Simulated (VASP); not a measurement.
# F₂, atomisation energy: which settings are enough?

F₂, molecule in box, 2 atoms in the cell. BLYP; PAW potentials F (PBE set). VASP 6.6.1.

Wanted: atomisation energy within 0.03 eV.

The series start from Cutoff ENCUT (eV): 525; box of the atom (Å): 12; SIGMA of the atom: 0.002; ALGO of the atom: All; vacuum between images (Å): 10; LREAL: .FALSE.. Each series keeps the choices made before it, and each single choice may use up half of a tolerance. Times cover all steps of a run.

## Cutoff ENCUT (eV)

| Cutoff ENCUT (eV) | Atomisation energy (eV) | Time (s) |
|---|---|---|
| 400 | 2.125 | 89 |
| 460 | 2.086 | 171 |
| 525 | 2.085 | 170 |
| 925 (reference) | 2.088 | 453 |

## Box of the atom (Å)

| Box of the atom (Å) | Atomisation energy (eV) | Time (s) |
|---|---|---|
| 8 | 2.086 | 45 |
| 10 | 2.084 | 97 |
| 12 | 2.086 | 171 |
| 15 (reference) | 2.086 | 337 |

## SIGMA of the atom

| SIGMA of the atom | Atomisation energy (eV) | Time (s) |
|---|---|---|
| 0.1 | 2.087 | 51 |
| 0.05 | 2.087 | 70 |
| 0.01 | 2.086 | 39 |
| 0.002 (reference) | 2.086 | 45 |

## ALGO of the atom

| ALGO of the atom | Atomisation energy (eV) | Time (s) |
|---|---|---|
| All | 2.087 | 51 |
| Normal | 2.524 | 57 |
| Normal, gentle mixing | 2.524 | 35 |
| Damped | no result | 151 |

## Vacuum between images (Å)

| Vacuum between images (Å) | Atomisation energy (eV) | Time (s) |
|---|---|---|
| 6 | 2.088 | 37 |
| 8 | 2.087 | 41 |
| 10 | 2.087 | 51 |
| 13 (reference) | 2.090 | 75 |

## LREAL

| LREAL | Atomisation energy (eV) | Time (s) |
|---|---|---|
| .FALSE. | 2.088 | 37 |
| Auto | 2.088 | 45 |

## Question

The rows run from the loosest to the tightest (no order: ALGO of the atom, LREAL). For each series: choose the loosest value from which every tighter one stays within half of the tolerance; where there is no order, keep the first row unless others stay within half of the tolerance and take at least 30 % less time, and then take the fastest.

## Answer

- Cutoff ENCUT (eV): 460
- box of the atom (Å): 8
- SIGMA of the atom: 0.1
- ALGO of the atom: All
- vacuum between images (Å): 6
- LREAL: .FALSE.

## All choices together

| Input | Atomisation energy (eV) |
|---|---|
| program defaults with spin kept, smaller boxes (naive) | 2.449 |
| chosen settings | 2.088 |
| reference settings throughout | 2.088 |

The tolerance is met.

## The input

INCAR.step1:
```
PREC     = Accurate       # precision mode
ENCUT    = 460            # plane-wave cutoff, eV
EDIFF    = 1E-6           # SCF threshold, eV
ISMEAR   = 0              # smearing method
SIGMA    = 0.1            # smearing width, eV
LREAL    = F              # projectors in reciprocal space
LASPH    = T              # aspherical terms in the spheres
ALGO     = All            # electronic algorithm
NELM     = 300            # most SCF steps
LWAVE    = F              # write WAVECAR
LCHARG   = F              # write CHGCAR
GGA      = B5             # functional
ALDAX    = 1.0          
AGGAX    = 1.0          
AGGAC    = 1.0          
ALDAC    = 0.0          
ISYM     = 0            
ISPIN    = 2              # spin polarisation
MAGMOM   = 1              # initial moments
ISEARCH  = 1            
LMAXMIX  = 4              # l up to which the mixer works
NBANDS   = 10             # bands
```

INCAR.step2, as INCAR.step1 but for:
```
- SIGMA = 0.1
- ALGO = All
- NELM = 300
- ISPIN = 2
- MAGMOM = 1
- ISEARCH = 1
- LMAXMIX = 4
- NBANDS = 10
+ SIGMA = 0.01
+ ALGO = Normal
+ NELM = 120
+ IBRION = 2
+ NSW = 40
+ EDIFFG = -0.01
```

KPOINTS:
```
Automatic mesh
0
Gamma
  1 1 1
  0 0 0
```

POSCAR.step1:
```
F
1.0
    8.0000000000      0.0000000000      0.0000000000
    0.0000000000      8.4000000000      0.0000000000
    0.0000000000      0.0000000000      8.8000000000
F
1
Direct
    0.5000000000      0.5000000000      0.5000000000
```

POSCAR.step2:
```
F
1.0
    7.2200000000      0.0000000000      0.0000000000
    0.0000000000      7.2200000000      0.0000000000
    0.0000000000      0.0000000000      7.2200000000
F
2
Direct
    0.4151806998      0.5308665239      0.4571373236
    0.5848193002      0.4691334761      0.5428626764
```

Commands (each step's output is kept before the next begins):
```
cat potpaw_PBE.64/F/POTCAR > POTCAR
cp INCAR.step1 INCAR
cp POSCAR.step1 POSCAR
mpirun -np 4 vasp_gam > vasp.out
rm WAVECAR CHG
cp INCAR.step2 INCAR
cp POSCAR.step2 POSCAR
mpirun -np 4 vasp_gam > vasp.out
```

The chosen input took VASP 6.6.1 37 s on 4 cores (Intel Xeon 6975P-C (Granite Rapids)), a shared host.

## An input that fails: box of the atom far too small (3.5 A)

It runs to its end, but against the unchanged starting input it is off by 0.443 eV in the atomisation energy.

Box of the free atom (Å): 12 becomes 3.5.

Changes against the starting input:
```
(POSCAR.step1)
-   12.0000000000      0.0000000000      0.0000000000
-    0.0000000000     12.4000000000      0.0000000000
-    0.0000000000      0.0000000000     12.8000000000
+    3.5000000000      0.0000000000      0.0000000000
+    0.0000000000      3.9000000000      0.0000000000
+    0.0000000000      0.0000000000      4.3000000000
```
